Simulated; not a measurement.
Trial structure of HfTi3O8, not yet relaxed:

Space group P4/mmm (No. 123). a = 3.627 Å, b = 3.627 Å, c = 10.258 Å, α = 90.00°, β = 90.00°, γ = 90.00°
```
atom  site  symmetry       x       y       z
  Hf    1c     4/mmm  0.5000  0.5000  0.0000
  Ti    2g       4mm  0.0000  0.0000  0.7500
  Ti    1d     4/mmm  0.5000  0.5000  0.5000
   O    4i      2mm. 0.5000  0.0000  0.8750
   O    4i      2mm. 0.5000  0.0000  0.3750
```

Method: DFT PBE, scalar-relativistic, plane waves, PAW. Plane waves to 420 eV, a k mesh through Γ of 6×6×2 on the computed 12-atom cell and Gaussian smearing (0.10 eV); collinear spin from starting moments 0.0 1.0 1.0 1.0 0.0 0.0 0.0 0.0 0.0 0.0 0.0 0.0 μB.

Energies over the elements count from the elements' standard structures at the same level (O₂ as a molecule), with no fitted energy shifts.

Question: What does a single point on this coarse mesh give?

Answer: The pressure is -23.9 GPa (the mean over three directions, positive in compression), the largest force is 0.71 eV/Å, and the energy is −2.74 eV/atom against the elements. The shortest distance is 2.22 Å.

Question: How much does it gain on relaxing, and where does it end?

Answer: Relaxing gains about 0.13 eV/atom in 10 ionic steps and ends at −2.873 eV/atom on the finer mesh. The symmetry stays P4/mmm (No. 123). The volume per atom shrinks by 12.6 %, from 11.2 to 9.8 Å³. The shortest distance goes from 2.22 Å (Hf–O and Ti–O) to 2.11 Å (Ti–O). Conventional cell: a = 3.468 Å, c = 9.809 Å. Around Hf lie 8 O at 2.16 Å, 4 Hf at 3.47 Å and 8 Ti at 3.50 Å; Ti on a site of symmetry 4mm has 8 O at 2.11 Å, 8 Ti at 3.43–3.47 Å and 4 Hf at 3.50 Å; O on its first site has 2 Ti at 2.11 Å, 2 Hf at 2.16 Å and 6 O at 2.41–2.59 Å; 2 more sites not described.

The last run used an 8×8×4 mesh (in the run's order of axes) for its 12-atom cell and Gaussian smearing of 0.02 eV. These runs have no spin–orbit coupling, which can matter for Hf. The relaxation can't lower the symmetry of the start. A structure relaxed within its symmetry needn't be a true minimum. Another cell of HfTi3O8 relaxed alike, in Cmmm, lies 229 meV/atom lower, so this cell isn't the stable form at this level.

Wall-clock times with 12 atoms in the input, where recorded: PBE single point, 98 s; PBE cell relaxation (3 runs), 2.4 to 7.4 min each. They ran on one thread of Intel Xeon at 2.5 GHz (Skylake/Cascade Lake). Launch command: `dft run input.yaml --threads 1 --pin off --max-ram 2560MiB --backend cpu --events-out ev --progress --plain --runs-dir out`. This isn't a like-for-like benchmark. The hosts were shared, so the times are rough. The program was a development build.
